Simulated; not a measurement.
## Transmission past a defect: Mo wire along [111], 3 atoms a period, Fe placed on top of one Mo

Aim: how much does this defect scatter, and at which energies?

Main program and level: unnamed code; DFT PBE, plane waves, PAW; relaxation of a wire's period, in the first sound run; inputs show where later runs differ.

## Step 1: The starting structure

The cell holds 3 atoms: 3 Mo. Its edges and angles: a = 9.034 Å, b = 9.380 Å, c = 2.737 Å, α = 90.0°, β = 90.0°, γ = 90.0°. Vacuum lies along a and b. The structure's axis is c.

## Step 2: Relaxing the period

Band widths follow the bond lengths, so the wire is relaxed first. The atoms and the third cell vector are free; the box across stays fixed as vacuum. A Fermi-Dirac smearing is set since the result may be a metal. The pressure printed is a third of the stress's trace over the whole box, vacuum included; only the stress along the axis is relaxed.

input.yaml

```yaml
crystal:
  lattice:
    - [9.034, 0.0, 0.0]
    - [0.0, 9.38, 0.0]
    - [0.0, 0.0, 2.736640276]
  atoms:
    - { symbol: Mo, position: [0.376355988, 0.362473348, 0.0] }
    - { symbol: Mo, position: [0.376355988, 0.637540426, 0.333333333] }
    - { symbol: Mo, position: [0.623694646, 0.500006887, 0.666666667] }
kpoints:
  mp_grid: { grid: [1, 1, 30] }
scf:
  occupations: { method: fermi_dirac, width: 0.05 }
hamiltonian:
  xc: pbe
relax:
  cell: { fix: [a, b, alpha, beta, gamma] }
  max_steps: 60
```

Launch:

```console
$ dft run input.yaml --threads 4 --pin off --max-ram 16384MiB --backend cpu --events-out ev --progress --plain --runs-dir out
```

Numbers of over 12 decimals in the logs are rounded to 6 here.

Output:

```text
Engine: dft, aarch64-unknown-linux-gnu
Pseudopotentials: kind: paw
Pseudopotential: Mo, paw, valence charge 14, recommended cutoff 420 eV (normal), Mo.paw
Functional definition: PBE
  parameter kappa = 0.804
  parameter beta = 0.066725
  exchange = pbe_x(kappa = kappa, mu = beta*pi^2/3)
  correlation = pbe_c(beta = beta)
Crystal: 3 atoms, lattice volume = 231.900 Å³
Basis set: ecut = 420 eV, 4577 PW (Γ), exchange–correlation on 128×128×40 points (8 copies of the dense FFT grid, shifted against one another)
Bands: 26, of which v1, the nominal top of the filled ones, is band 21 counted from 1 (20 counted from 0)
Symmetry: 2 space group operations
Space group: P2 (ITA 3), of the structure as read, at distance tolerance 6.1e-5 Å
k-points: 16 of 30
Non-local potential: Mo, projectors of the file, l = 0: 3, l = 1: 2, l = 2: 2, l = 3: 1
PAW form: soft (Blöchl's): semilocal exchange-correlation on the pseudo side does not see the compensation charge
PAW one-centre angular grid: Mo, 590 points (default); XC on 64 Gauss nodes
Initial density: superposition of atomic densities (neutral atoms: chi_scale 0, normalization atom), corrected by the library's trained network
Initial wavefunctions: pseudopotential atomic-orbital guess
Functional: x = pbe(κ = 0.804, μ = 0.219515), c = pbe(β = 0.066725)
SCF iter   1: F=—  HF=-14858.951746 eV  |F-HF|=—  |Δ(HF+E_count)|=         —  Δρ=6.69e-3  dr2=2.25e-1  ethr=1.77e-3  ⟨swp⟩=5.8  Hψ=1729  notcnv=0
preconditioner: auto → LDOS  [metal: Δε(μ)=0.024 eV  Ē_g=2.453 eV  σ=0.050 eV  W_gap=0.12  n_scr=26 (ndim 8)  ℏωp=10.3 eV  f_vac=0.563  D(μ)=9.08/eV (n_scr^D=66)  β→1.0]
SCF iter   2: F=—  HF=-14858.950115 eV  |F-HF|=—  |Δ(HF+E_count)|=   1.63e-3  Δρ=2.51e-3  dr2=1.36e-2  ethr=5.36e-4  ⟨swp⟩=2.0  Hψ=592  notcnv=0
SCF iter   3: F=—  HF=-14858.949711 eV  |F-HF|=—  |Δ(HF+E_count)|=   4.03e-4  Δρ=1.36e-3  dr2=1.46e-2  ethr=3.24e-5  ⟨swp⟩=3.4  Hψ=901  notcnv=0
SCF iter   4: F=—  HF=-14858.949104 eV  |F-HF|=—  |Δ(HF+E_count)|=   6.07e-4  Δρ=2.76e-4  dr2=2.81e-4  ethr=3.24e-5  ⟨swp⟩=1.6  Hψ=462  notcnv=0
SCF iter   5: F=—  HF=-14858.949106 eV  |F-HF|=—  |Δ(HF+E_count)|=   2.40e-6  Δρ=1.50e-4  dr2=1.56e-4  ethr=6.70e-7  ⟨swp⟩=2.9  Hψ=889  notcnv=0
SCF iter   6: F=—  HF=-14858.949105 eV  |F-HF|=—  |Δ(HF+E_count)|=   1.69e-6  Δρ=4.78e-5  dr2=1.78e-5  ethr=3.71e-7  ⟨swp⟩=1.6  Hψ=462  notcnv=0
SCF iter   7: F=—  HF=-14858.949246 eV  |F-HF|=—  |Δ(HF+E_count)|=   1.41e-4  Δρ=1.09e-5  dr2=9.19e-7  ethr=4.24e-8  ⟨swp⟩=1.8  Hψ=451  notcnv=0
SCF iter   8: F=-14858.949246 eV  HF=-14858.949246 eV  |F-HF|=1.77e-8  |Δ(HF+E_count)|=   1.45e-7  Δρ=4.23e-6  dr2=9.67e-8  ethr=2.38e-10  ⟨swp⟩=4.0  Hψ=1790  notcnv=0
SCF 1 converged in 8 iterations: F = -14858.949246 eV  dr2 = 9.67e-8
  greatest PAW one-centre occupation: 0.998 electrons in one spin orbital (limit 2), on the Mo atom at site 1 (counted from 0), in its partial waves of l = 0
relax step   1: F+E_penalty+E_count = -14858.94924590 eV  Δ(F+E_penalty+E_count) = +0.000e0 eV  max|allowed force component| = 3.861e0 eV/Å  Δτ_max = 0.0000 Å  P = -6.794 GPa  Ω = 231.900 Å³  fix = [a, b, alpha, beta, gamma]  reactions: a -5.997, b -5.921 GPa; alpha +0.044 GPa/rad  (8 SCF iters, dr2 threshold 1.00e-7 eV, accepted)
Crystal: 3 atoms, lattice volume = 227.578 Å³
Basis set: ecut = 420 eV, 4477 PW (Γ), exchange–correlation on 128×128×40 points (8 copies of the dense FFT grid, shifted against one another)
Initial density: handed on by an earlier stage of this run
Initial wavefunctions: those handed on with the density
iter 1 solved again at ethr=2.66e-3 eV; its pass at ethr=3.10e-3 eV (dr2=1.12e0 eV) is discarded
SCF iter   1: F=—  HF=-14860.659749 eV  |F-HF|=—  |Δ(HF+E_count)|=         —  Δρ=1.65e-2  dr2=1.15e0  ethr=2.66e-3  ⟨swp⟩=1.0  Hψ=2657  notcnv=0
preconditioner: auto → LDOS  [metal: Δε(μ)=0.068 eV  Ē_g=3.372 eV  σ=0.050 eV  W_gap=0.32  n_scr=26 (ndim 8)  ℏωp=10.4 eV  f_vac=0.597  D(μ)=5.37/eV (n_scr^D=26)  β→1.0]
SCF iter   2: F=—  HF=-14860.817867 eV  |F-HF|=—  |Δ(HF+E_count)|=   1.58e-1  Δρ=1.40e-2  dr2=1.85e0  ethr=2.66e-3  ⟨swp⟩=4.1  Hψ=973  notcnv=0
SCF iter   3: F=—  HF=-14860.514833 eV  |F-HF|=—  |Δ(HF+E_count)|=   3.03e-1  Δρ=2.36e-3  dr2=8.21e-3  ethr=2.66e-3  ⟨swp⟩=2.5  Hψ=762  notcnv=0
SCF iter   4: F=—  HF=-14860.517382 eV  |F-HF|=—  |Δ(HF+E_count)|=   2.55e-3  Δρ=7.07e-4  dr2=1.17e-3  ethr=1.95e-5  ⟨swp⟩=2.2  Hψ=832  notcnv=0
SCF iter   5: F=—  HF=-14860.517998 eV  |F-HF|=—  |Δ(HF+E_count)|=   6.16e-4  Δρ=2.03e-4  dr2=8.23e-5  ethr=2.77e-6  ⟨swp⟩=3.0  Hψ=851  notcnv=0
SCF iter   6: F=—  HF=-14860.518256 eV  |F-HF|=—  |Δ(HF+E_count)|=   2.57e-4  Δρ=5.46e-5  dr2=7.59e-6  ethr=1.96e-7  ⟨swp⟩=2.3  Hψ=668  notcnv=0
SCF iter   7: F=—  HF=-14860.518261 eV  |F-HF|=—  |Δ(HF+E_count)|=   5.18e-6  Δρ=1.94e-5  dr2=1.99e-6  ethr=1.81e-8  ⟨swp⟩=2.9  Hψ=883  notcnv=0
SCF iter   8: F=-14860.518261 eV  HF=-14860.518261 eV  |F-HF|=6.01e-8  |Δ(HF+E_count)|=   2.00e-7  Δρ=6.33e-6  dr2=1.43e-7  ethr=7.14e-10  ⟨swp⟩=3.8  Hψ=1862  notcnv=0
SCF 2 converged in 8 iterations: F = -14860.518261 eV  dr2 = 1.43e-7
  greatest PAW one-centre occupation: 0.999 electrons in one spin orbital (limit 2), on the Mo atom at site 2 (counted from 0), in its partial waves of l = 0
relax step   2: F+E_penalty+E_count = -14860.51826097 eV  Δ(F+E_penalty+E_count) = -1.569e0 eV  max|allowed force component| = 1.135e-1 eV/Å  Δτ_max = 0.1951 Å  P = -0.630 GPa  Ω = 227.578 Å³  energy of the carried Pulay correction = +2.014e-4 eV  fix = [a, b, alpha, beta, gamma]  reactions: a -0.126, b -0.136 GPa; alpha +0.005 GPa/rad  (8 SCF iters, dr2 threshold 3.00e-7 eV, accepted)
Crystal: 3 atoms, lattice volume = 223.088 Å³
Basis set: ecut = 420 eV, 4373 PW (Γ), exchange–correlation on 128×128×40 points (8 copies of the dense FFT grid, shifted against one another)
iter 1 solved again at ethr=1.84e-5 eV; its pass at ethr=3.10e-3 eV (dr2=7.74e-3 eV) is discarded
SCF iter   1: F=—  HF=-14860.547612 eV  |F-HF|=—  |Δ(HF+E_count)|=         —  Δρ=1.52e-3  dr2=5.78e-3  ethr=1.84e-5  ⟨swp⟩=2.0  Hψ=2538  notcnv=0
preconditioner: auto → LDOS  [metal: Δε(μ)=0.015 eV  Ē_g=3.316 eV  σ=0.050 eV  W_gap=0.07  n_scr=26 (ndim 8)  ℏωp=10.5 eV  f_vac=0.592  D(μ)=6.64/eV (n_scr^D=36)  β→1.0]
SCF iter   2: F=—  HF=-14860.547176 eV  |F-HF|=—  |Δ(HF+E_count)|=   4.36e-4  Δρ=8.79e-4  dr2=3.80e-3  ethr=1.38e-5  ⟨swp⟩=2.8  Hψ=858  notcnv=0
SCF iter   3: F=—  HF=-14860.546658 eV  |F-HF|=—  |Δ(HF+E_count)|=   5.19e-4  Δρ=2.85e-4  dr2=7.12e-4  ethr=9.05e-6  ⟨swp⟩=2.0  Hψ=572  notcnv=0
SCF iter   4: F=—  HF=-14860.546561 eV  |F-HF|=—  |Δ(HF+E_count)|=   9.66e-5  Δρ=8.77e-5  dr2=2.88e-5  ethr=1.69e-6  ⟨swp⟩=2.0  Hψ=556  notcnv=0
SCF iter   5: F=—  HF=-14860.546681 eV  |F-HF|=—  |Δ(HF+E_count)|=   1.20e-4  Δρ=2.48e-5  dr2=5.23e-6  ethr=6.86e-8  ⟨swp⟩=2.2  Hψ=634  notcnv=0
SCF iter   6: F=—  HF=-14860.546682 eV  |F-HF|=—  |Δ(HF+E_count)|=   6.80e-7  Δρ=9.89e-6  dr2=4.74e-7  ethr=1.25e-8  ⟨swp⟩=2.0  Hψ=561  notcnv=0
SCF iter   7: F=-14860.546682 eV  HF=-14860.546682 eV  |F-HF|=2.87e-8  |Δ(HF+E_count)|=   7.35e-9  Δρ=4.10e-6  dr2=7.87e-8  ethr=7.14e-10  ⟨swp⟩=5.0  Hψ=1615  notcnv=0
SCF 3 converged in 7 iterations: F = -14860.546682 eV  dr2 = 7.87e-8
  greatest PAW one-centre occupation: 0.999 electrons in one spin orbital (limit 2), on the Mo atom at site 1 (counted from 0), in its partial waves of l = 0
relax step   3: F+E_penalty+E_count = -14860.54668172 eV  Δ(F+E_penalty+E_count) = -2.842e-2 eV  max|allowed force component| = 4.127e-2 eV/Å  Δτ_max = 0.0081 Å  P = -0.083 GPa  Ω = 223.088 Å³  energy of the carried Pulay correction = +4.147e-4 eV  fix = [a, b, alpha, beta, gamma]  reactions: a +0.074, b +0.073 GPa; alpha +0.017 GPa/rad  (7 SCF iters, dr2 threshold 3.00e-7 eV, accepted)
[...]
relax step   4: F+E_penalty+E_count = -14860.54874012 eV  Δ(F+E_penalty+E_count) = -2.058e-3 eV  max|allowed force component| = 8.284e-2 eV/Å  Δτ_max = 0.0099 Å  P = -0.014 GPa  Ω = 221.108 Å³  energy of the carried Pulay correction = +5.101e-4 eV  fix = [a, b, alpha, beta, gamma]  reactions: a -0.026, b -0.078 GPa; alpha +0.013 GPa/rad  (7 SCF iters, dr2 threshold 3.00e-7 eV, accepted)
[...]
relax step   5: F+E_penalty+E_count = -14860.54932236 eV  Δ(F+E_penalty+E_count) = -5.822e-4 eV  max|allowed force component| = 4.073e-2 eV/Å  Δτ_max = 0.0052 Å  P = +0.068 GPa  Ω = 221.453 Å³  energy of the carried Pulay correction = +4.934e-4 eV  fix = [a, b, alpha, beta, gamma]  reactions: a +0.076, b +0.062 GPa; alpha +0.023 GPa/rad  (5 SCF iters, dr2 threshold 3.00e-7 eV, accepted)
[...]
relax step   6: F+E_penalty+E_count = -14860.54997056 eV  Δ(F+E_penalty+E_count) = -6.482e-4 eV  max|allowed force component| = 7.109e-2 eV/Å  Δτ_max = 0.0163 Å  P = +0.061 GPa  Ω = 221.406 Å³  energy of the carried Pulay correction = +4.957e-4 eV  fix = [a, b, alpha, beta, gamma]  reactions: a +0.119, b -0.004 GPa; alpha -0.013 GPa/rad  (6 SCF iters, dr2 threshold 1.04e-7 eV, accepted)
[...]
relax step   7: F+E_penalty+E_count = -14860.54922013 eV  Δ(F+E_penalty+E_count) = +7.504e-4 eV  max|allowed force component| = 7.816e-2 eV/Å  Δτ_max = 0.0367 Å  P = +0.018 GPa  Ω = 221.518 Å³  energy of the carried Pulay correction = +4.902e-4 eV  fix = [a, b, alpha, beta, gamma]  (7 SCF iters, dr2 threshold 3.00e-7 eV, rejected (line search))
[...]
relax step   8: F+E_penalty+E_count = -14860.55068169 eV  Δ(F+E_penalty+E_count) = -7.111e-4 eV  max|allowed force component| = 2.361e-2 eV/Å  Δτ_max = 0.0093 Å  P = -0.011 GPa  Ω = 221.617 Å³  energy of the carried Pulay correction = +4.855e-4 eV  fix = [a, b, alpha, beta, gamma]  reactions: a -0.003, b +0.011 GPa; alpha -0.004 GPa/rad  (11 SCF iters, accepted)
[...]
relax step   9: F+E_penalty+E_count = -14860.55077953 eV  Δ(F+E_penalty+E_count) = -9.784e-5 eV  max|allowed force component| = 4.680e-4 eV/Å  Δτ_max = 0.0059 Å  P = +0.020 GPa  Ω = 221.575 Å³  energy of the carried Pulay correction = +4.875e-4 eV  fix = [a, b, alpha, beta, gamma]  reactions: a +0.016, b +0.048 GPa; alpha -0.023 GPa/rad  (7 SCF iters, dr2 threshold 3.48e-8 eV, accepted)
Basis set: ecut = 420 eV, 4329 PW (Γ), exchange–correlation on 128×128×36 points (8 copies of the dense FFT grid, shifted against one another)
Initial wavefunctions: pseudopotential atomic-orbital guess (no wavefunctions were taken with the density)
iter 1 solved again at ethr=2.37e-7 eV; its pass at ethr=3.10e-3 eV (dr2=9.97e-5 eV) is discarded
SCF iter   1: F=—  HF=-14860.549970 eV  |F-HF|=—  |Δ(HF+E_count)|=         —  Δρ=5.45e-5  dr2=8.99e-7  ethr=2.37e-7  ⟨swp⟩=4.0  Hψ=3160  notcnv=0
preconditioner: auto → LDOS  [metal: Δε(μ)=0.053 eV  Ē_g=3.326 eV  σ=0.050 eV  W_gap=0.26  n_scr=26 (ndim 8)  ℏωp=10.6 eV  f_vac=0.590  D(μ)=6.01/eV (n_scr^D=36)  β→1.0]
SCF iter   2: F=—  HF=-14860.550222 eV  |F-HF|=—  |Δ(HF+E_count)|=   2.53e-4  Δρ=8.47e-6  dr2=1.35e-7  ethr=2.14e-9  ⟨swp⟩=2.7  Hψ=790  notcnv=0
SCF iter   3: F=—  HF=-14860.550222 eV  |F-HF|=—  |Δ(HF+E_count)|=   2.33e-8  Δρ=3.76e-6  dr2=9.41e-8  ethr=3.21e-10  ⟨swp⟩=2.4  Hψ=831  notcnv=0
SCF iter   4: F=—  HF=-14860.550222 eV  |F-HF|=—  |Δ(HF+E_count)|=   1.96e-8  Δρ=1.31e-6  dr2=3.56e-9  ethr=2.24e-10  ⟨swp⟩=2.2  Hψ=610  notcnv=0
SCF iter   5: F=—  HF=-14860.550222 eV  |F-HF|=—  |Δ(HF+E_count)|=   1.16e-9  Δρ=2.95e-7  dr2=2.26e-10  ethr=8.47e-12  ⟨swp⟩=2.7  Hψ=847  notcnv=0
SCF iter   6: F=—  HF=-14860.550222 eV  |F-HF|=—  |Δ(HF+E_count)|=  1.46e-11  Δρ=1.01e-7  dr2=3.33e-11  ethr=1.00e-12  ⟨swp⟩=7.4  Hψ=2188  notcnv=0
SCF iter   7: F=-14860.550222 eV  HF=-14860.550222 eV  |F-HF|=1.46e-11  |Δ(HF+E_count)|=  1.09e-11  Δρ=3.97e-8  dr2=1.05e-11  ethr=1.00e-12  ⟨swp⟩=7.0  Hψ=2067  notcnv=0
SCF 10 converged in 7 iterations: F = -14860.550222 eV  dr2 = 1.05e-11
relax step  10: F+E_penalty+E_count = -14860.55022205 eV  Δ(F+E_penalty+E_count) = +5.575e-4 eV  max|allowed force component| = 4.639e-4 eV/Å  Δτ_max = 0.0000 Å  P = +0.022 GPa  Ω = 221.575 Å³  fix = [a, b, alpha, beta, gamma]  reactions: a +0.019, b +0.051 GPa; alpha -0.023 GPa/rad  stress off target by 3.27e-3 GPa on what of the cell is left free  SCF on the basis re-selected at this cell (its energy is not comparable with the rows above)  (7 SCF iters)
basis re-selected at this cell: Δ(F+E_penalty+E_count) = +5.575e-4 eV, ΔP = +0.002 GPa vs the last step (what re-selecting the basis moved, of the pressure what is left beyond the Pulay correction that the steps carried, after the strain that the cell walked since its last selection, with what the two solves' SCF thresholds leave and, on support functions, any second-order correction that the steps lacked; it is no measure of the basis error at this ecutwfc). The dense FFT grid was sized anew with the basis: this SCF ran on 64×64×18 points, the steps before it on 64×64×20, so part of this shift can come from that change (see relax.cell in the input reference). [rest of the remark cut]
SCF converged after 7 iterations
Free energy (F): -14860.550222 eV
Harris-Foulkes:  -14860.550222 eV  (|F-HF|=1.46e-11)
Internal energy: -14860.501195 eV  (E = F + TS)
E sigma→0 (E₀):  -14860.525709 eV
Entropy (-TS):   -0.049027 eV (-16.342 meV/atom)
Fermi energy:    1.469366 eV
--- Per-component energies (eV) ---
  E_band       = -974.527820
  E_kinetic    = 1323.131096
  E_local      = -12633.909308  (includes V_loc(G=0)·N_el)
  E_nonlocal   = 438.736032
  E_hartree    = 5506.228592
  E_xc         = -544.154927
  E_vxc        = -678.296342  (∫ρ·V_xc dr)
  E_paw        = -9607.091669  (= ΣΔE_a)
  E_vpaw       = -436.646507  (= ΣTr[D̂ρ^β])
  E_aug_tail   = 0.000133  (compensation charges beyond the density's cutoff)
  E_ewald      = 656.558855
  E_smearing   = -0.049027  (= −TS)
  E_closure    = 0.000000  (closes the sum)
  Σ components = -14860.550222   (vs F -14860.550222, Δ=0.00e0)
--- Forces (eV/Å), atoms counted from 1 ---
  atom   1  Mo    -0.00004777    -0.00008875    -0.00046385
  atom   2  Mo    -0.00004777     0.00008875     0.00046385
  atom   3  Mo     0.00009941     0.00000000     0.00000000
  max |Σ_I F_I| component: 3.87e-6 eV/Å
--- Stress (GPa, compression-positive) ---
        0.018869       0.000000       0.000000
        0.000000       0.051126       0.022582
        0.000000       0.022582      -0.003275
  P = ⅓ Tr σ = 0.0222 GPa (0.222 kbar)
--- Relaxed structure (9 steps of the walk, 8 accepted, 1 SCFs on fresh bases) ---
  F+E_penalty+E_count = -14860.55022205 eV   max|allowed force component| = 4.639e-4 eV/Å   (the final SCF, on the basis selected at the relaxed cell)
  cell:  # Å, volume = 221.5748 Å³
    - [9.034, 0.0, 0.0]
    - [0.0, 9.38, 0]
    - [0.0, 0, 2.614793]
  atoms:
    - { symbol: Mo, position: [0.385824, 0.380275, 0.015281] }
    - { symbol: Mo, position: [0.385824, 0.619725, 0.318052] }
    - { symbol: Mo, position: [0.604758, 0.500000, 0.666667] }
```

Elapsed: 24 s, on 4 threads of Arm Neoverse V1, shared host; peak memory 0.49 GiB; 87 s of CPU time.

Relaxation path:

| step | energy less that of the first step (eV) | largest force component (eV/Å) | pressure (GPa) | volume (Å³) |
| --- | --- | --- | --- | --- |
| 1 | 0.0000 | 3.8610 | -6.79 | 231.90 |
| 2 | -1.5690 | 0.1135 | -0.63 | 227.58 |
| 3 | -1.5974 | 0.0413 | -0.08 | 223.09 |
| 4 | -1.5995 | 0.0828 | -0.01 | 221.11 |
| 5 | -1.6001 | 0.0407 | 0.07 | 221.45 |
| 6 | -1.6007 | 0.0711 | 0.06 | 221.41 |
| 7 | -1.6000 | 0.0782 | 0.02 | 221.52 |
| 8 | -1.6014 | 0.0236 | -0.01 | 221.62 |
| 9 | -1.6015 | 0.0005 | 0.02 | 221.57 |
| 10* | -1.6010 | 0.0005 | 0.02 | 221.57 |

Relaxation steps marked * repeat the geometry before them on a plane-wave basis chosen anew for their cell, so energy and pressure can jump there. Relaxation step 7 was tried and not accepted.

Forces are held to the 2 operations that the run works with; a distortion that breaks them can't arise in this run.

| cell as run | before | after | change |
| --- | --- | --- | --- |
| c (Å) | 2.737 | 2.615 | -4.5 % |

The atoms that moved most (Å, along periodic axes as changes of fractional coordinates times the final cell, across vacuum about the mean position):

| atom | dx | dy | dz | length |
| --- | --- | --- | --- | --- |
| Mo1 | 0.086 | 0.167 | 0.040 | 0.192 |
| Mo2 | 0.086 | -0.167 | -0.040 | 0.192 |
| Mo3 | -0.171 | 0.000 | 0.000 | 0.171 |

Final coordinates:

```
Mo
1.0
     9.03400    0.00000    0.00000
     0.00000    9.38000    0.00000
     0.00000    0.00000    2.61479
Mo
3
Direct
  0.38582 0.38028 0.01528
  0.38582 0.61972 0.31805
  0.60476 0.50000 0.66667
```

Numbers from this step:

```
energy at zero smearing    : -14860.5257 eV
cell length along the wire : 2.615 Å
```

The cell's length comes to 2.615 Å with spin left out.

(Part 1 of 4 ends here.)

[Logs are printed without paths, hosts, clocks, repeated set-up lines and the standing remarks that a program may print on its own settings, such as how far it seeks lower states.]

[Hosts, paths, dates, database ids (printed as entryN), source tags and the programs' standing remarks are cut or masked in the printed files.]
